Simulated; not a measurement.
All numbers below come from DFT PBE, scalar-relativistic, plane waves, PAW. All cells share a 420 eV cutoff and Γ-centred k meshes spaced at most about 0.3 Å⁻¹ (about 0.25 or finer for metals, 2π included). Spin is collinear in cells that carry moments; the others ran without spin or lost their moments.

Temperature and zero-point effects are left out.

Two relaxed structures of ReMoS4:

A. (no moments)

Space group P-3m1 (No. 164). a = 3.159 Å, b = 3.159 Å, c = 14.257 Å, α = 90.00°, β = 90.00°, γ = 120.00°
| atom | site | symmetry | x | y | z |
| --- | --- | --- | --- | --- | --- |
| Re | 1b | -3m. | 0.0000 | 0.0000 | 0.5000 |
| Mo | 1a | -3m. | 0.0000 | 0.0000 | 0.0000 |
| S | 2d | 3m. | 0.3333 | 0.6667 | 0.8876 |
| S | 2d | 3m. | 0.3333 | 0.6667 | 0.3883 |

B. (parallel moments up to 0.4 μB)

Space group P-6m2 (No. 187). a = 3.226 Å, b = 3.226 Å, c = 13.947 Å, α = 90.00°, β = 90.00°, γ = 120.00°
```tsv
atom	site	symmetry	x	y	z
Re	1b	-6m2	0.0000	0.0000	0.5000
Mo	1e	-6m2	0.6667	0.3333	0.0000
S	2g	3m.	0.0000	0.0000	0.1110
S	2i	3m.	0.6667	0.3333	0.3922
```

Task: Which form is favoured at zero pressure, and by what margin per atom?

Result: B is lower, by 166 meV/atom. A has space group P-3m1 (No. 164), 20.5 Å³/atom and no gap on its mesh; B has Re and Mo ordered on 2H molybdenite sites, space group P-6m2 (No. 187), 21.0 Å³/atom and no gap. Their magnetic states differ too, which can make part of the margin. In A, around Re lie 6 S at 2.42 Å; Mo is surrounded by 6 S at 2.43 Å; S on its first site is surrounded by 3 Mo at 2.43 Å; 1 more site not described. In B, Re has 6 S at 2.39 Å; around Mo lie 6 S at 2.42 Å; S on its first site is surrounded by 3 Mo at 2.42 Å; 1 more site not described. Both come from invented guesses.

No dispersion correction is applied, so the spacing and binding between layers, chains or molecules are poorly described (P-3m1, P-6m2), and this can change margins and order among such cells. Spin–orbit coupling, which can matter for Re, is left out. In P-3m1 an odd number of electrons in the primitive cell allows no gap without spin; a larger cell or a magnetic state could open one. A magnetic state wasn't ruled out in cells without spin, among them P-3m1. The magnetic state reached may not be the lowest. Cells relaxed within their symmetry can be saddle points. Some structure types and database cells were kept out of the candidates from the start, so a known form may be missing.
